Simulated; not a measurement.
# CuO (Pm-3m): settings compared, part 2 of 2

### 4 Relaxation of cell and atoms, PBE+D3(BJ)-ATM

input.yaml

```yaml
crystal:
  lattice:
    - [2.55255061, 0.0, 0.0]
    - [0.0, 2.55255061, 0.0]
    - [0.0, 0.0, 2.55255061]
  atoms:
    - { symbol: Cu, position: [0.0, 0.0, 0.0] }
    - { symbol: O, position: [0.5, 0.5, 0.5] }
hamiltonian:
  xc: pbe
  pseudopotentials: { kind: paw }
  dispersion: d3bjatm
kpoints:
  mp_grid: { grid: [10, 10, 10] }
scf:
  occupations: { method: fermi_dirac, width: 0.05 }
output:
  forces: true
  stress: true
  eigenvalues: true
relax:
  f_tol: 0.01
  max_steps: 40
  cell: { stress_tol: 0.05 }
```

Potentials or basis: built-in PAW.

Run with:

```sh
$ dft run input.yaml --threads 2 --pin off --max-ram 5632MiB --backend cpu --events-out ev --progress --plain --runs-dir out
```

Log:

```text
Warning: RAYON_NUM_THREADS=2 ignored (pool sized by the plan → 2); use --threads N
Engine: dft, aarch64-unknown-linux-gnu
Pseudopotentials: kind: paw
Pseudopotential: Cu, paw, valence charge 19, recommended cutoff 420 eV (normal), Cu.paw
Pseudopotential: O, paw, valence charge 6, recommended cutoff 420 eV (normal), O.paw
Functional definition: PBE
  parameter kappa = 0.804
  parameter beta = 0.06672455060314922
  exchange = pbe_x(kappa = kappa, mu = beta*pi^2/3)
  correlation = pbe_c(beta = beta)
Crystal: 2 atoms, lattice volume = 16.631 Å³
Basis set: ecut = 420 eV, 341 PW (Γ), exchange–correlation on 36×36×36 points (8 copies of the dense FFT grid, shifted against one another)
Bands: 17, of which v1, the nominal top of the filled ones, is band 13 counted from 1 (12 counted from 0)
Symmetry: 48 space group operations
Space group: Pm-3m (ITA 221), of the structure as read, at distance tolerance 2.6e-5 Å
k-points: 56 of 1000
Non-local potential: Cu, projectors of the file, l = 0: 3, l = 1: 2, l = 2: 3, l = 3: 1
Non-local potential: O, projectors of the file, l = 0: 2, l = 1: 2, l = 2: 1
PAW form: soft (Blöchl's): semilocal exchange-correlation on the pseudo side does not see the compensation charge
PAW one-centre angular grid: Cu, 590 points (default); XC on 64 Gauss nodes
PAW one-centre angular grid: O, 110 points (default); XC on 64 Gauss nodes
Initial density: superposition of atomic densities (neutral atoms: chi_scale 0, normalization atom), corrected by the library's trained network
Initial wavefunctions: pseudopotential atomic-orbital guess
[... 102 lines left out ...]
  E_band       = -367.305100
  E_kinetic    = 470.880989
  E_local      = -4442.872989  (includes V_loc(G=0)·N_el)
  E_nonlocal   = 445.012210
  E_hartree    = 1930.540577
  E_xc         = -161.408715
  E_vxc        = -207.219943  (∫ρ·V_xc dr)
  E_paw        = -1824.433838  (= ΣΔE_a)
  E_vpaw       = -494.189383  (= ΣTr[D̂ρ^β])
  E_aug_tail   = 0.002863  (compensation charges beyond the density's cutoff)
  E_ewald      = -3607.693450
  E_disp       = -0.580124  (pairwise vdW)
  E_smearing   = -0.024917  (= −TS)
  E_closure    = -0.000000  (closes the sum)
  Σ components = -7190.577394   (vs F -7190.577394, Δ=0.00e0)
--- Forces (eV/Å), atoms counted from 1 ---
  atom   1  Cu     0.00000000     0.00000000     0.00000000
  atom   2  O     -0.00000000     0.00000000    -0.00000000
  max |Σ_I F_I| component: 9.86e-31 eV/Å
--- Stress (GPa, compression-positive) ---
        0.041268       0.000000       0.000000
        0.000000       0.041268      -0.000000
        0.000000       0.000000       0.041268
  P = ⅓ Tr σ = 0.0413 GPa (0.413 kbar)
--- Band table (eV; the first three rows and the last of 56) ---
  k-point 0: bands = ["-98.0492", "-55.4151", "-55.4151", "-55.4151", "-5.4150", "10.7409", "10.7409", "12.1755", "12.1755", "12.1755", "12.4736", "12.4736", "12.4736", "14.8957", "29.8936", "29.8936", "33.9458"]
  k-point 1: bands = ["-98.0488", "-55.4193", "-55.4148", "-55.4148", "-5.3119", "10.3860", "10.7662", "11.7575", "11.7575", "11.7794", "12.4794", "12.9318", "12.9318", "15.6578", "29.1231", "29.9967", "33.7918"]
  k-point 2: bands = ["-98.0479", "-55.4304", "-55.4139", "-55.4139", "-5.0264", "9.0750", "10.8331", "11.2956", "11.2956", "11.8902", "12.4946", "13.5026", "13.5026", "16.9453", "27.4237", "30.3053", "33.3286"]
  k-point 55: bands = ["-98.0392", "-55.4508", "-55.4508", "-55.4508", "-2.4590", "8.0395", "8.0395", "8.0395", "12.9477", "12.9477", "14.4015", "14.4015", "14.4015", "21.0879", "21.0879", "21.0879", "27.3398"]
--- Relaxed structure (5 steps of the walk, 5 accepted, 2 SCFs on fresh bases) ---
  F+E_penalty+E_count = -7190.57739392 eV   max|allowed force component| = 5.588e-31 eV/Å   (the final SCF, on the basis selected at the relaxed cell)
  cell:  # Å, volume = 17.8379 Å³
    - [2.6128486955645576, 6.66050772433919e-34, 1.6049416203226964e-34]
    - [-1.223767985496056e-34, 2.6128486955645576, 0.0]
    - [1.6049416203226964e-34, 0.0, 2.6128486955645576]
  atoms:
    - { symbol: Cu, position: [-9.824374379857519e-38, 1.178924925639384e-36, 5.003721210432953e-48] }
    - { symbol: O, position: [0.5, 0.5, 0.5] }
```

Run time: 6 s. Hardware: 2 threads of Arm Neoverse V2, shared host; peak memory 0.28 GiB.

What came out:

```
Free energy                            : -7190.5774 eV
Relaxed volume                         : 8.92 Å³/atom
Relaxed cell                           : a = 2.613 Å, b = 2.613 Å, c = 2.613 Å, α = 90.00°, β = 90.00°, γ = 90.00°
Space group after relaxing (to 0.05 Å) : Pm-3m (No. 221)
Energy gained by relaxing              : 27.2 meV/atom
Ionic steps                            : 7
Pressure after relaxing                : 0.0 GPa
Band gap on the k mesh                 : none (metal or under the smearing width)
```

Step by step:
```tsv
step	energy change (eV)	largest force (eV/Å)	volume (Å³)
1	0.0000	0.0000	16.63
2	-0.0355	0.0000	17.17
3	-0.0468	0.0000	17.73
4	-0.0467	0.0000	17.79
5	-0.0543	0.0000	17.79
6	-0.0542	0.0000	17.84
7	-0.0543	0.0000	17.84
```

Final structure:
```
Cu O
1.0
     2.61285    0.00000    0.00000
     0.00000    2.61285    0.00000
     0.00000    0.00000    2.61285
Cu O
1 1
Cartesian
  0.0000 0.0000 0.0000
  1.3064 1.3064 1.3064
```

Caveat: the plane-wave basis is chosen anew once the cell has moved, so the energies of steps on either side of that aren't comparable; the pressure holds a Pulay correction of +0.8 GPa for the finite cutoff; an odd number of electrons without spin polarisation forces a metal; a magnetic or distorted state may lie lower; the run has no spin polarisation; semilocal functionals often make such compounds metallic where correlation or magnetic order opens a gap, which also shifts bond lengths; pairwise dispersion overbinds metals, which lowers pressure and volume. With open d or f shells a metallic result of PBE can be an artefact of self-interaction; +U or a hybrid may open a gap.

### 5 Relaxation of cell and atoms, PBE+D4

input.yaml, as its differences from that of step 4:

```diff
@@ -11,3 +11,3 @@
   pseudopotentials: { kind: paw }
-  dispersion: d3bjatm
+  dispersion: d4
 kpoints:
```

Run with:

```sh
$ dft run input.yaml --threads 2 --pin off --max-ram 5632MiB --backend cpu --events-out ev --progress --plain --runs-dir out
```

Run time: 6 s. Hardware: 2 threads of Arm Neoverse V2, shared host; peak memory 0.28 GiB.

The run converged. Its results:

| Item | Value |
| --- | --- |
| Free energy | -7190.7023 eV |
| Relaxed volume | 8.93 Å³/atom |
| Relaxed cell | a = 2.614 Å, b = 2.614 Å, c = 2.614 Å, α = 90.00°, β = 90.00°, γ = 90.00° |
| Space group after relaxing (to 0.05 Å) | Pm-3m (No. 221) |
| Energy gained by relaxing | 27.7 meV/atom |
| Ionic steps | 7 |
| Pressure after relaxing | 0.0 GPa |
| Band gap on the k mesh | none (metal or under the smearing width) |

Step by step:
```
step  energy change (eV)  largest force (eV/Å)  volume (Å³)
   1              0.0000                0.0000        16.63
   2             -0.0359                0.0000        17.17
   3             -0.0478                0.0000        17.74
   4             -0.0476                0.0000        17.80
   5             -0.0554                0.0000        17.80
   6             -0.0552                0.0000        17.86
   7             -0.0554                0.0000        17.86
```

Final structure:
```
Cu O
1.0
     2.61388    0.00000    0.00000
     0.00000    2.61388    0.00000
     0.00000    0.00000    2.61388
Cu O
1 1
Direct
  0.00000 0.00000 0.00000
  0.50000 0.50000 0.50000
```

Levels at points of the mesh, in eV from the Fermi level:
| k point | band 10 | band 11 | band 12 | band 13 | band 14 | band 15 | band 16 | band 17 |
| --- | --- | --- | --- | --- | --- | --- | --- | --- |
| (0.00, 0.00, 0.00) | -1.89 | -1.60 | -1.60 | -1.60 | 0.82 | 15.82 | 15.82 | 19.86 |
| (0.00, 0.00, -0.50) | -1.54 | -1.13 | 0.42 | 0.42 | 6.53 | 8.03 | 17.64 | 17.80 |
| (0.00, -0.50, -0.50) | -2.06 | -2.06 | -1.15 | -0.93 | 5.27 | 11.48 | 11.48 | 17.31 |
| (-0.50, -0.50, -0.50) | -1.12 | 0.33 | 0.33 | 0.33 | 7.01 | 7.01 | 7.01 | 13.25 |

Caveat: the plane-wave basis is chosen anew once the cell has moved, so the energies of steps on either side of that aren't comparable; the pressure holds a Pulay correction of +0.8 GPa for the finite cutoff; an odd number of electrons without spin polarisation forces a metal; a magnetic or distorted state may lie lower; the run has no spin polarisation; semilocal functionals often make such compounds metallic where correlation or magnetic order opens a gap, which also shifts bond lengths; pairwise dispersion overbinds metals, which lowers pressure and volume. With open d or f shells a metallic result of PBE can be an artefact of self-interaction; +U or a hybrid may open a gap.

### 6 The runs side by side

```csv
level,gap on the mesh (eV),pressure (GPa),relaxed volume (Å³/atom)
PBE,none,0.0,9.15
PBE+D3(BJ),none,0.0,8.87
PBE+D3(BJ)-ATM,none,0.0,8.92
PBE+D4,none,0.0,8.93
```

Alike in all rows: task relaxation of cell and atoms; potentials or basis built-in PAW; no spin polarisation; cell relaxed; k mesh 10 × 10 × 10; cutoff (eV) 420; smearing fermi-dirac 0.05 eV.

Caveats: the plane-wave basis is chosen anew once the cell has moved, so the energies of steps on either side of that aren't comparable; an odd number of electrons without spin polarisation forces a metal; a magnetic or distorted state may lie lower; the run has no spin polarisation; semilocal functionals often make such compounds metallic where correlation or magnetic order opens a gap, which also shifts bond lengths; pairwise dispersion overbinds metals, which lowers pressure and volume (some runs).

Absolute energies hang on the potentials; compare differences alone.
